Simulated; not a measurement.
Calculated with an electronic-structure code: Sr₂CuMoO₆, settings compared

The input file (plane waves):

```yaml
crystal:
  lattice:
    - [0.0, 5.424397, 0.0]
    - [5.424397, 0.0, 0.0]
    - [2.712198, 2.712198, -4.209654]
  atoms:
    - { symbol: Sr, position: [0.75, 0.25, 0.5] }
    - { symbol: Sr, position: [0.25, 0.75, 0.5] }
    - { symbol: Cu, position: [0.0, 0.0, 0.0] }
    - { symbol: Mo, position: [0.5, 0.5, 0.0] }
    - { symbol: O, position: [0.238, 0.272, 0.0] }
    - { symbol: O, position: [0.272, 0.762, 0.0] }
    - { symbol: O, position: [0.762, 0.728, 0.0] }
    - { symbol: O, position: [0.728, 0.238, 0.0] }
    - { symbol: O, position: [0.28, 0.28, 0.44] }
    - { symbol: O, position: [0.72, 0.72, 0.56] }
  symmetry: { tolerance: 0.0003 }
kpoints:
  mp_grid: { grid: [4, 4, 4], shift: [0, 0, 0] }
magnetization:
  spin_polarized: false
scf:
  occupations: { method: fermi_dirac }
hamiltonian:
  pseudopotentials: { kind: paw }
  xc: pbe
basis:
  ecutwfc: 420
output:
  forces: true
  stress: true
  eigenvalues: true
```

Run with:

```bash
dft run input.yaml --threads 1 --pin off --max-ram 2560MiB --backend cpu --events-out ev --progress --plain --runs-dir out
```

Origin of the cell: a known structure type with other elements, at an estimated volume, so it need not be a known compound.

The smearing width isn't typed, so it takes its default of 0.1 eV.

Output of this run (shortened):

```
SCF iter   1: F=—  HF=-22080.397176 eV  Δρ=5.29e-3  dr2=3.65e-2  defer=9
SCF iter   2: F=—  HF=-22080.397329 eV  Δρ=1.81e-3  dr2=7.24e-3  defer=10
SCF iter   3: F=—  HF=-22080.396416 eV  Δρ=1.01e-3  dr2=2.44e-3  defer=10
SCF iter   4: F=—  HF=-22080.396033 eV  Δρ=3.16e-4  dr2=2.25e-4  defer=10
SCF iter   5: F=—  HF=-22080.396011 eV  Δρ=1.74e-4  dr2=4.09e-5  defer=10
SCF iter   6: F=—  HF=-22080.395984 eV  Δρ=4.98e-5  dr2=5.69e-6  defer=10
SCF iter   7: F=—  HF=-22080.395984 eV  Δρ=2.67e-5  dr2=1.74e-6  defer=10
SCF iter   8: F=—  HF=-22080.395983 eV  Δρ=6.59e-6  dr2=1.39e-7  defer=10
SCF iter   9: F=-22080.395983 eV  HF=-22080.395983 eV  Δρ=2.49e-6  dr2=1.64e-8
SCF 1 converged in 9 iterations: F = -22080.395983 eV  dr2 = 1.64e-8
SCF converged after 9 iterations
Free energy (F): -22080.395983 eV
Harris-Foulkes:  -22080.395983 eV  (|F-HF|=6.72e-9)
Internal energy: -22080.297809 eV  (E = F + TS)
E sigma→0 (E₀):  -22080.346896 eV
Entropy (-TS):   -0.098175 eV (-9.817 meV/atom)
Fermi energy:    11.070396 eV
--- Per-component energies (eV) ---
  E_band       = -701.358271
  E_kinetic    = 2285.990301
  E_local      = -9810.793962  (includes V_loc(G=0)·N_el)
  E_nonlocal   = 1221.785557
  E_hartree    = 3862.903545
  E_xc         = -1065.617848
  E_vxc        = -1237.884110  (∫ρ·V_xc dr)
  E_paw        = -11198.960858  (= ΣΔE_a)
  E_vpaw       = -886.279394  (= ΣTr[D̂ρ^β])
  E_aug_tail   = 0.015041  (compensation charges beyond the density's cutoff)
  E_ewald      = -7375.619584
  E_smearing   = -0.098175  (= −TS)
  Σ components = -22080.395983   (vs F -22080.395983, Δ=0.00e0)
--- Forces (eV/Å), atoms counted from 1 ---
  atom   1  Sr    -0.000000    -0.000000    -0.000000
  atom   2  Sr     0.000000     0.000000     0.000000
  atom   3  Cu    -0.000000     0.000000     0.000000
[… 2 lines left out …]
  atom   6  O      1.048270    -0.723028    -0.000000
  atom   7  O      0.723028     1.048270    -0.000000
  atom   8  O     -1.048270     0.723028     0.000000
  atom   9  O     -0.000000    -0.000000    -2.108759
  atom  10  O      0.000000     0.000000     2.108759
  max |Σ_I F_I| component: 2.15e-16 eV/Å
--- Stress (GPa, compression-positive) ---
        7.706971       0.000000       0.000000
       -0.000000       7.706971       0.000000
        0.000000       0.000000       9.989552
  P = ⅓ Tr σ = 8.4678 GPa (84.678 kbar)
```

The same input was run again with these changes:

1. `kpoints.mp_grid.grid` [4, 4, 4] → [2, 2, 2]; `accuracy` default → high
2. `scf.mixing.preconditioner` default → kerker
3. `accuracy` default → medium
4. `accuracy` default → low; `hamiltonian.hubbard` default → { sites: [{ species: Cu, l: d, u_eff: 4.0 }], double_counting: fll }; `scf.convergence.dr2_threshold` default → 1.0e-08

```tsv
run	end	SCF iterations	P (GPa)	max force component (eV/Å)	moment (μB)	ΔE(σ→0) (meV/atom)
base	converged	9	8.47	2.109	–	0
1	converged	10	8.36	1.929	–	-11.06
2	converged	10	8.47	2.109	–	0.00
3	converged	9	8.47	2.109	–	0.00
4	converged	16	8.81	1.928	–	–
```

Energies are compared only where functional, datasets, charge and starting cell are the same.

Not properties of the system: run 1 (too coarse or loose: `kpoints.mp_grid.grid` = [2, 2, 2]), run 4 (too coarse or loose: `accuracy` = low).

Caveats of the base run: no moments, though an odd count or open d shells may carry them; the k mesh is coarse if the cell is a metal.

The base run took 5.8 s of wall time on 1 CPU thread(s) of a shared host, from the program's own first density.
